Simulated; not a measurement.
Y5ScO9 (B-type sites, Cm) by several functionals

All numbers come from a plane-wave code. Note: simulated data, non-magnetic, for a generated structure that need not be the stable one.

Y5ScO9 on the sites of the B-type structure (relaxed group Cm), relaxed with r2SCAN. Space group Cm (No. 8), monoclinic; a = 13.843 Å, b = 3.446 Å, c = 8.535 Å, β = 101.1° in the conventional setting, 13.32 Å³ an atom. Around Y lie 7 O at 2.23–2.47 Å; around Y lie 7 O at 2.20–2.57 Å; around Y lie 6 O at 2.18–2.44 Å; around Y lie 7 O at 2.22–2.62 Å; around Sc lie 6 O at 2.03–2.45 Å; around O lie 1 Sc at 2.07 Å and 4 Y at 2.41–2.45 Å; around O lie 1 Sc at 2.03 Å and 3 Y at 2.26–2.28 Å (further sites aren't listed).

Band edges at fixed r2SCAN geometry:
```
  level  k mesh  gap (eV)      kind   edges  least direct gap (eV)
    PBE   8×8×4      3.91  indirect  Γ → Y₂                   4.09
PBE+SOC   8×8×4      3.90  indirect  Γ → Y₂                   4.09
 r2SCAN   8×8×4      4.42  indirect  Γ → Y₂                   4.61
  HSE06   4×4×2      5.50  indirect  Γ → Y₂                   5.72
   PBE0   4×4×2      6.25  indirect  Γ → Y₂                   6.47
```
PBE: smearing of 0.02 eV; the others have fixed occupations.
Wave cutoffs: 420 eV, 500 eV (r2SCAN).

With HSE06 the valence top lies at Γ and the conduction bottom at Y₂, 5.50 eV higher; the smallest vertical gap, at Γ, is 5.72 eV. Spin-orbit coupling changes the PBE gap by 0.00 eV, to 3.90 eV.

r2SCAN covers 32 % of the step from PBE to HSE06. For gaps to 0.1 eV, spin-orbit coupling (up to 0.01 eV here) can be left out. Among these functionals the gap stays indirect.

r2SCAN (ground state on 6×6×4): The clamped-ion dielectric constant comes out as a tensor with principal values 3.98, 4.14, 4.19. Born charges, averaged over directions: Y +3.69 to +3.77, Sc +3.76, O -2.52 to -2.44 e. The program notes that the ground state's band table doesn't vouch for all the bands that the response reads.

Only the levels marked +SOC include spin-orbit coupling.

The meshes of the hybrids are coarse, so their gaps aren't converged to the digits shown.

Run times: 8 timed runs behind this (inputs of 15 atoms) needed 21 s to 3.6 min of wall time each (median 98 s), on one NVIDIA H100 GPU, with 2 threads of AMD EPYC 7R13 (Zen 3). Of these: r2SCAN single point, 21 s; PBE band structure, 25 s; HSE06 single point, 94 s; PBE0 single point, 1.7 min; PBE relaxation, 2 min; r2SCAN relaxation, 2.2 min. This isn't a like-for-like benchmark. The hosts were shared, so the times are rough. The program was a development build.
